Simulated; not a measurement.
A single-point calculation of MgTe (rocksalt) with the program, at the level PBE0. The cell was relaxed beforehand with r2SCAN.

The input:
```yaml
crystal:
  lattice:
    - [0.0, 2.9754044234, 2.9754044234]
    - [2.9754044234, 0.0, 2.9754044234]
    - [2.9754044234, 2.9754044234, 0.0]
  atoms:
    - { symbol: Mg, position: [0.0, 0.0, 0.0] }
    - { symbol: Te, position: [0.5, 0.5, 0.5] }
kpoints:
  mp_grid: { grid: [6, 6, 6] }
  band_path:
    path:
      - [0.0, 0.0, 0.0]
      - [0.5, 0.0, 0.5]
      - [0.625, 0.25, 0.625]
      - [0.375, 0.375, 0.75]
      - [0.5, 0.5, 0.5]
      - [0.5, 0.25, 0.75]
      - [-0.070312, 0.0, 0.070313]
      - [0.0, 0.5, 0.5]
    npoints: 1
hamiltonian:
  xc: pbe0
scf:
  occupations: { method: fixed }
  n_extra_bands: 4
output:
  forces: true
  stress: true
  eigenvalues: true
  write_density: true
  write_potential: true
  elf: true
  volumetric_format: npy
```

Run as `dft run input.yaml --threads 2 --pin off --max-ram 2211MiB --backend cpu --events-out ev --progress --plain --runs-dir out`.

Q: What wall time did it need on 2 threads of Arm Neoverse V2 (shared host), and how much host memory at the peak?

A: About 49 s, with a peak of 1.5 GiB.

Q: What does the program print?

A: What the program printed (shortened):
```
Functional definition: PBE0
Crystal: 2 atoms, lattice volume = 52.683 Å³
Basis set: ecut = 420 eV, 965 PW (Γ)
Bands: 17, of which v1, the nominal top of the filled ones, is band 13 counted from 1 (12 counted from 0)
Symmetry: 48 space group operations
Space group: Fm-3m (ITA 225)
k-points: 16 of 216
[warm-up without exact exchange]
SCF iter   1: HF=-8905.385075 eV  Δρ=1.46e-3  dr2=2.18e-3
SCF iter   2: HF=-8905.384936 eV  Δρ=4.82e-4  dr2=1.12e-4
SCF iter   3: HF=-8905.385008 eV  Δρ=1.94e-4  dr2=1.90e-5
SCF 1 stopped early in 3 iterations: F = -8905.385027 eV  dr2 = 1.90e-5
[exact exchange on]
SCF iter   1: HF=-8909.650732 eV  Δρ=3.51e-3  dr2=4.69e-3
SCF iter   2: HF=-8909.648473 eV  Δρ=1.35e-3  dr2=1.34e-3
SCF iter   3: HF=-8909.653305 eV  Δρ=6.60e-4  dr2=2.74e-4
SCF iter   4: HF=-8909.653228 eV  Δρ=1.08e-4  dr2=2.05e-5
SCF iter   5: HF=-8909.653324 eV  Δρ=6.93e-5  dr2=4.55e-6
SCF 2 stopped early in 5 iterations: F = -8909.653322 eV  dr2 = 4.55e-6
hybrid outer 1: dexx = +6.019e-3 eV, tail = 8.85e-5 eV
SCF iter   1: HF=-8909.653398 eV  Δρ=4.31e-5  dr2=1.88e-6
SCF iter   2: HF=-8909.653397 eV  Δρ=1.56e-5  dr2=1.01e-7
SCF iter   3: HF=-8909.653397 eV  Δρ=3.81e-6  dr2=4.66e-9
SCF 3 converged in 3 iterations: F = -8909.653397 eV  dr2 = 4.66e-9
hybrid outer 2: dexx = +2.285e-7 eV, tail = 3.22e-8 eV, Δε = 7.59e-3 eV
NSCF: frozen V_eff on 8 k-points
Free energy (F): -8909.653397 eV
Fermi energy:    6.867950 eV
--- Stress (GPa, compression-positive) ---
       -0.466486       0.000000       0.000000
        0.000000      -0.466486       0.000000
        0.000000       0.000000      -0.466486
  P = ⅓ Tr σ = -0.4665 GPa (-4.665 kbar)
--- Band table (eV; the first three rows and the last of 16) ---
  k-point 0: bands = […, -31.1942, -31.1942, -5.7344, 6.8680, 6.8680, 6.8680, 10.5418, 14.4054, 14.4054, 14.4054]
  k-point 1: bands = […, -31.1939, -31.1939, -5.4795, 4.9393, 6.7032, 6.7032, 11.6867, 14.3868, 14.4469, 14.4469]
  k-point 2: bands = […, -31.1931, -31.1931, -4.8523, 2.5372, 6.4243, 6.4243, 11.6222, 13.2694, 13.2694, 15.0753]
  k-point 15: bands = […, -31.1923, -31.1915, -4.0158, 2.7576, 3.9475, 4.1059, 10.5438, 13.0955, 15.0351, 16.8441]
```
The trailing digits, and the zero of the energies, depend on the potentials and thresholds.

The rows of the band table are 0: (0, 0, 0) = Γ, 1: (0, 0, 1/6), 2: (0, 0, 1/3), 15: (1/6, -1/2, -1/3).

bands.tsv, columns around the gap (it counts bands from 0):
```tsv
# k_distance	band_8	band_9	band_10	band_11	band_12	band_13	band_14	band_15	band_16
# fermi_ev = 6.867950
# [0, 0, 0] at k_distance = 0.000000
# [0.5, 0, 0.5] at k_distance = 1.055854
# [0.625, 0.25, 0.625] at k_distance = 1.429155
# [0.375, 0.375, 0.75] at k_distance = 2.075731
# [0.5, 0.5, 0.5] at k_distance = 2.722307
# [0.5, 0.25, 0.75] at k_distance = 3.468908
# [-0.070312, 0, 0.070313] at k_distance = 4.600655
# [0, 0.5, 0.5] at k_distance = 5.520098
# levels_relative_to = fermi_ev
0.000	-38.062	-12.602	0.000	0.000	0.000	3.674	7.537	7.537	7.537
1.056	-38.059	-10.917	-4.552	-2.002	-2.002	1.721	4.424	11.981	11.981
1.429	-38.060	-10.920	-4.053	-3.712	-1.590	3.084	6.726	8.865	10.311
2.076	-38.060	-10.920	-4.053	-3.712	-1.590	3.084	6.726	8.865	10.311
2.722	-38.061	-11.308	-5.380	-0.562	-0.562	4.583	5.948	5.948	7.850
3.469	-38.059	-10.872	-3.584	-3.584	-2.953	4.720	6.912	7.983	7.983
4.601	-38.062	-12.479	-1.023	-0.292	0.008	4.533	7.203	7.703	7.873
5.520	-38.059	-10.917	-4.552	-2.002	-2.002	1.721	4.424	11.981	11.981
```
In order the rows are Γ, X, U, K, L, W, K–Γ (0.81), X.

Planar averages along the third cell vector, from rho_z.tsv and v_z.tsv (valence density with its augmentation; electrostatic potential energy of an electron, of which only differences have a meaning):
```
z (Å)  ρ (e/Å³)  v_es (eV)
 0.00     0.901       2.38
 0.28     0.628       3.33
 0.56     0.252       5.31
 0.84     0.164       6.38
 1.12     0.211       5.81
 1.40     0.360       5.88
 1.68     0.672       7.43
 1.96     0.964       9.15
 2.10     1.010       9.43
 2.38     0.840       8.41
 2.66     0.500       6.52
 2.95     0.265       5.65
 3.23     0.180       6.18
 3.51     0.177       6.09
 3.79     0.411       4.30
 4.07     0.822       2.63
```

With PBE0 the valence top lies at K–Γ (0.81 of the way from K) and the conduction bottom at X, 1.71 eV higher; the smallest vertical gap, at Γ, is 3.67 eV. Edges are sought over the mesh and the listed points. The mean stress, -0.5 GPa, is small, and the program warns that its thresholds are loose for a hybrid's stress.

No spin polarisation. The prototype was imposed, so other structures may be more stable.

No spin-orbit coupling is included; it can move band edges with weight on the heavy atoms by tenths of an eV.

The meshes of the hybrids are coarse, so their gaps aren't converged to the digits shown.
